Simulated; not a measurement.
# HfGe (P1): convergence with wavefunction cutoff

Aim: find how far wavefunction cutoff must go before the results for HfGe settle, at r2SCAN. This setting moves, with any that are tied to it; all else stays.

Program: an electronic-structure code. These are calculated values, not measurements. Logs are shortened: lines on timing, memory, paths and dates and some standing lists are left out, and cuts for length are marked.

**1. The cell of the first run**

The typed cell holds 2 atoms: a = 3.220 Å, b = 3.220 Å, c = 4.108 Å, α = 90.00°, β = 90.00°, γ = 90.00°.

The cell was built by a generator and needn't be a form met in nature.

The cell isn't the ideal one: atoms moved at random, drawn with an rms of 0.05 Å.

**2. With wavefunction cutoff 200 eV**

input.yaml

```yaml
crystal:
  lattice:
    - [3.219666, 0.0, 0.0]
    - [0.0, 3.219666, 0.0]
    - [0.0, 0.0, 4.1084277]
  atoms:
    - { symbol: Hf, position: [0.502333, 0.506283, 0.015564] }
    - { symbol: Ge, position: [0.011324, 0.011575, 0.006272] }
hamiltonian:
  xc: r2scan
  pseudopotentials: { kind: paw }
kpoints:
  mp_grid: { grid: [6, 6, 5] }
scf:
  occupations: { method: cold, width: 0.05 }
output:
  forces: true
  stress: true
  eigenvalues: true
basis:
  ecutwfc: "200 eV"
```

Potentials or basis: built-in PAW.

Started as:

```console
$ dft run input.yaml --threads 2 --pin off --max-ram 5632MiB --backend cpu --events-out ev --progress --plain --runs-dir out
```

The program printed:

```text
Warning: basis.ecutwfc = 200 eV is below the records' recommended 500 eV, and the density's cutoff is lower with it unless basis.ecutrho_ratio is high enough to keep the records' density cutoff: compare with a run at a higher cutoff
Warning: RAYON_NUM_THREADS=2 ignored (pool sized by the plan → 2); use --threads N
Engine: dft, aarch64-unknown-linux-gnu
Pseudopotentials: kind: paw
Pseudopotential: Hf, paw, valence charge 26, recommended cutoff 500 eV (meta_gga), Hf.paw
Pseudopotential: Ge, paw, valence charge 14, recommended cutoff 500 eV (meta_gga), Ge.paw
Functional definition: r2SCAN
  parameter k0 = 0.174
  parameter k1 = 0.065
  parameter a1 = 4.9479
  exchange = r2scan_x(k0 = k0, k1 = k1, a1 = a1)
  correlation = r2scan_c
Crystal: 2 atoms, lattice volume = 42.589 Å³
Basis set: ecut = 200 eV, 277 PW (Γ), exchange–correlation on 60×60×80 points (64 copies of the dense FFT grid, shifted against one another)
Bands: 24, of which v1, the nominal top of the filled ones, is band 20 counted from 1 (19 counted from 0)
Symmetry: 1 space group operations
Space group: P1 (ITA 1), of the structure as read, at distance tolerance 3.5e-5 Å
k-points: 92 of 180 (time reversal used)
Non-local potential: Hf, projectors of the file, l = 0: 3, l = 1: 2, l = 2: 2, l = 3: 3
Non-local potential: Ge, projectors of the file, l = 0: 2, l = 1: 2, l = 2: 3, l = 3: 1
PAW form: soft (Blöchl's): semilocal exchange-correlation on the pseudo side does not see the compensation charge
PAW frozen core: Hf, regenerated for the run's functional (the file was generated under x = pbe(κ = 0.804, μ = 0.2195149727645171), c = pbe(β = 0.06672455060314922))
PAW frozen core: Ge, regenerated for the run's functional (the file was generated under x = pbe(κ = 0.804, μ = 0.2195149727645171), c = pbe(β = 0.06672455060314922))
PAW one-centre angular grid: Hf, 974 points (default); XC on 160 Gauss nodes
[... 14 lines left out ...]
SCF converged after 8 iterations
Stability not checked: this state was not tested for a lower state beside it, because cold or Methfessel-Paxton smearing, or corrected tetrahedra, fill the levels in a way that the test cannot read (fill_not_monotonic; see scf.lower_state_search)
Free energy (F): -20017.343526 eV
Harris-Foulkes:  -20017.343526 eV  (|F-HF|=4.55e-9)
Internal energy: -20017.342982 eV  (E = F + TS)
E sigma→0 (E₀):  -20017.343345 eV
Entropy (-TS):   -0.000544 eV (-0.272 meV/atom)
Fermi energy:    14.254524 eV
--- Per-component energies (eV) ---
  E_band       = -312.319531
  E_kinetic    = 581.458551
  E_local      = -9279.508001  (includes V_loc(G=0)·N_el)
  E_nonlocal   = -712.054162
  E_hartree    = 4315.777012
  E_xc         = -362.507708
  E_vxc        = -375.956320  (∫ρ·V_xc dr)
  E_paw        = -9106.434173  (= ΣΔE_a)
  E_vpaw       = 822.792237  (= ΣTr[D̂ρ^β])
  E_aug_tail   = -0.003943  (compensation charges beyond the density's cutoff)
  E_vtau       = 19.418742  (kinetic-family band-sum trace: ∫τ·v_τ [+ j·A + Jᵃ·Aᵃ] dr)
  E_ewald      = -5453.306315
  E_core_change = -0.764244  (= ΣΔE_core)
  E_smearing   = -0.000544  (= −TS)
  E_closure    = 0.000000  (closes the sum)
  Σ components = -20017.343526   (vs F -20017.343526, Δ=0.00e0)
--- Forces (eV/Å), atoms counted from 1 ---
  atom   1  Hf     0.93348285     0.55495104     0.17069937
  atom   2  Ge    -0.93350304    -0.55496953    -0.17072266
  max |Σ_I F_I| component: 2.33e-5 eV/Å
--- Stress (GPa, compression-positive) ---
       85.429671       0.401462       0.142081
        0.401462      85.562671       0.084036
        0.142081       0.084036       3.254309
  P = ⅓ Tr σ = 58.0822 GPa (580.822 kbar)
--- Band table (eV; the first three rows and the last of 92) ---
  k-point 0: bands = ["-50.8359", "-18.3826", "-18.0685", "-18.0612", "-14.5591", "-14.1158", "-13.9735", "-13.8347", "-13.8339", "-3.2155", "-3.1302", "-3.1298", "-3.1011", "-2.9905", "-2.9787", "-2.9785", "2.5969", "12.3705", "12.8031", "13.9918", "17.4837", "17.7063", "17.7112", "18.4600"]
  k-point 1: bands = ["-50.8186", "-18.3915", "-18.0271", "-18.0192", "-14.2386", "-14.0713", "-13.9529", "-13.7541", "-13.7528", "-3.1799", "-3.1181", "-3.1172", "-3.0134", "-2.9914", "-2.9200", "-2.9199", "2.7170", "11.7503", "12.4056", "15.1497", "17.4812", "17.4893", "17.7814", "18.6369"]
  k-point 2: bands = ["-50.8262", "-18.4348", "-18.0521", "-18.0445", "-14.2695", "-14.1674", "-14.0304", "-14.0288", "-13.9309", "-3.1791", "-3.1785", "-3.1671", "-3.1060", "-3.0330", "-2.9327", "-2.9326", "2.9306", "10.7821", "12.4796", "16.6518", "17.1976", "17.2014", "17.7517", "18.7724"]
  k-point 91: bands = ["-50.7677", "-18.4177", "-18.4112", "-18.3633", "-14.1731", "-14.0206", "-14.0108", "-13.9585", "-13.9571", "-3.2003", "-3.1540", "-3.1536", "-3.0935", "-3.0114", "-2.9140", "-2.9131", "4.9284", "13.5690", "13.5782", "14.1603", "14.1695", "14.9847", "17.6729", "20.7959"]
```

It took 4 s on 2 threads of Arm Neoverse V1, shared host; peak memory 0.34 GiB.

Results:

- Free energy: -20017.3435 eV
- Pressure: 58.1 GPa
- Largest force: 1.099 eV/Å
- Band gap on the k mesh: none (metal or under the smearing width)

**3. With wavefunction cutoff 250 eV**

input.yaml: that of step 2 with these lines changed.

```diff
@@ -20,2 +20,2 @@
 basis:
-  ecutwfc: "200 eV"
+  ecutwfc: "250 eV"
```

Potentials or basis: built-in PAW.

Started as:

```console
$ dft run input.yaml --threads 2 --pin off --max-ram 5632MiB --backend cpu --events-out ev --progress --plain --runs-dir out
```

Run time: 5.4 s. Hardware: 2 threads of Arm Neoverse V1, shared host; peak memory 0.37 GiB.

Results:

| Property | Result |
| --- | --- |
| Free energy | -20029.8654 eV |
| Pressure | 59.3 GPa |
| Largest force | 1.520 eV/Å |
| Band gap on the k mesh | none (metal or under the smearing width) |

**4. With wavefunction cutoff 300 eV**

input.yaml: that of step 3 with these lines changed.

```diff
@@ -20,2 +20,2 @@
 basis:
-  ecutwfc: "250 eV"
+  ecutwfc: "300 eV"
```

Started as:

```console
$ dft run input.yaml --threads 2 --pin off --max-ram 5632MiB --backend cpu --events-out ev --progress --plain --runs-dir out
```

Wall time 5.9 s (2 threads of Arm Neoverse V1, shared host); peak memory 0.4 GiB.

What came out:

* Free energy: -20031.9395 eV
* Pressure: 59.6 GPa
* Largest force: 1.389 eV/Å
* Band gap on the k mesh: none (metal or under the smearing width)

**5. With wavefunction cutoff 350 eV**

input.yaml: that of step 4 with these lines changed.

```diff
@@ -20,2 +20,2 @@
 basis:
-  ecutwfc: "300 eV"
+  ecutwfc: "350 eV"
```

Started as:

```console
$ dft run input.yaml --threads 2 --pin off --max-ram 5632MiB --backend cpu --events-out ev --progress --plain --runs-dir out
```

It took 7.8 s on 2 threads of Arm Neoverse V1, shared host; peak memory 0.42 GiB.

What came out:

```
Free energy            : -20032.1741 eV
Pressure               : 59.8 GPa
Largest force          : 1.387 eV/Å
Band gap on the k mesh : none (metal or under the smearing width)
```

**6. With wavefunction cutoff 400 eV**

input.yaml: that of step 5 with these lines changed.

```diff
@@ -20,2 +20,2 @@
 basis:
-  ecutwfc: "350 eV"
+  ecutwfc: "400 eV"
```

Potentials or basis: built-in PAW.

Started as:

```console
$ dft run input.yaml --threads 2 --pin off --max-ram 5632MiB --backend cpu --events-out ev --progress --plain --runs-dir out
```

Run time: 9.8 s. Hardware: 2 threads of Arm Neoverse V1, shared host; peak memory 0.45 GiB.

It converged, with:

```yaml
Free_energy: -20032.1904 eV
Pressure: 59.8 GPa
Largest_force: 1.383 eV/Å
Band_gap_on_the_k_mesh: none (metal or under the smearing width)
```

**7. With wavefunction cutoff 450 eV**

input.yaml: that of step 6 with these lines changed.

```diff
@@ -20,2 +20,2 @@
 basis:
-  ecutwfc: "400 eV"
+  ecutwfc: "450 eV"
```

Started as:

```console
$ dft run input.yaml --threads 2 --pin off --max-ram 5632MiB --backend cpu --events-out ev --progress --plain --runs-dir out
```

Run time: 11 s. Hardware: 2 threads of Arm Neoverse V1, shared host; peak memory 0.47 GiB.

The run converged. Its results:

* Free energy: -20032.1931 eV
* Pressure: 59.8 GPa
* Largest force: 1.383 eV/Å
* Band gap on the k mesh: none (metal or under the smearing width)

**8. With wavefunction cutoff 500 eV**

input.yaml: that of step 7 with these lines changed.

```diff
@@ -20,2 +20,2 @@
 basis:
-  ecutwfc: "450 eV"
+  ecutwfc: "500 eV"
```

Started as:

```console
$ dft run input.yaml --threads 2 --pin off --max-ram 5632MiB --backend cpu --events-out ev --progress --plain --runs-dir out
```

Run time: 12 s. Hardware: 2 threads of Arm Neoverse V1, shared host; peak memory 0.48 GiB.

It converged, with:

```yaml
Free_energy: -20032.1947 eV
Pressure: 59.7 GPa
Largest_force: 1.383 eV/Å
Band_gap_on_the_k_mesh: none (metal or under the smearing width)
```

**9. With wavefunction cutoff 600 eV**

input.yaml: that of step 8 with these lines changed.

```diff
@@ -20,2 +20,2 @@
 basis:
-  ecutwfc: "500 eV"
+  ecutwfc: "600 eV"
```

Potentials or basis: built-in PAW.

Started as:

```console
$ dft run input.yaml --threads 2 --pin off --max-ram 5632MiB --backend cpu --events-out ev --progress --plain --runs-dir out
```

Run time: 18 s. Hardware: 2 threads of Arm Neoverse V1, shared host; peak memory 0.54 GiB.

The run converged. Its results:

* Free energy: -20032.1960 eV
* Pressure: 59.7 GPa
* Largest force: 1.383 eV/Å
* Band gap on the k mesh: none (metal or under the smearing width)

**10. With wavefunction cutoff 800 eV**

input.yaml: that of step 9 with these lines changed.

```diff
@@ -20,2 +20,2 @@
 basis:
-  ecutwfc: "600 eV"
+  ecutwfc: "800 eV"
```

Started as:

```console
$ dft run input.yaml --threads 2 --pin off --max-ram 5632MiB --backend cpu --events-out ev --progress --plain --runs-dir out
```

Run time: 24 s. Hardware: 2 threads of Arm Neoverse V1, shared host; peak memory 0.56 GiB.

It converged, with:

* Free energy: -20032.1974 eV
* Pressure: 59.7 GPa
* Largest force: 1.383 eV/Å
* Band gap on the k mesh: none (metal or under the smearing width)

**11. Summary**

| wavefunction cutoff | energy less the tightest run, at zero smearing (meV/atom) | pressure (GPa) | largest force (eV/Å) | SCF cycles | CPU time (s) | peak memory (GiB) |
| --- | --- | --- | --- | --- | --- | --- |
| 200 eV | 7426.93 | 58.08 | 1.099 | 8 | 7.6 | 0.34 |
| 250 eV | 1165.98 | 59.26 | 1.520 | 8 | 11 | 0.37 |
| 300 eV | 128.97 | 59.62 | 1.389 | 8 | 11 | 0.4 |
| 350 eV | 11.66 | 59.78 | 1.387 | 9 | 15 | 0.42 |
| 400 eV | 3.49 | 59.76 | 1.383 | 8 | 19 | 0.45 |
| 450 eV | 2.16 | 59.75 | 1.383 | 8 | 22 | 0.47 |
| 500 eV | 1.35 | 59.75 | 1.383 | 8 | 24 | 0.48 |
| 600 eV | 0.71 | 59.75 | 1.383 | 8 | 36 | 0.54 |
| 800 eV | 0.00 | 59.74 | 1.383 | 9 | 47 | 0.56 |

Against the tightest run, the energy stays within 1 meV/atom from 600 eV on; the pressure stays within 0.1 GPa from 350 eV on; the largest force stays within 0.005 eV/Å from 350 eV on. The tightest run that finished is the yardstick and may itself not be fully converged.

Caveats: the PAW data sets come from PBE, with cores solved anew for the run's functional, which leaves a small shift of forces and pressure.
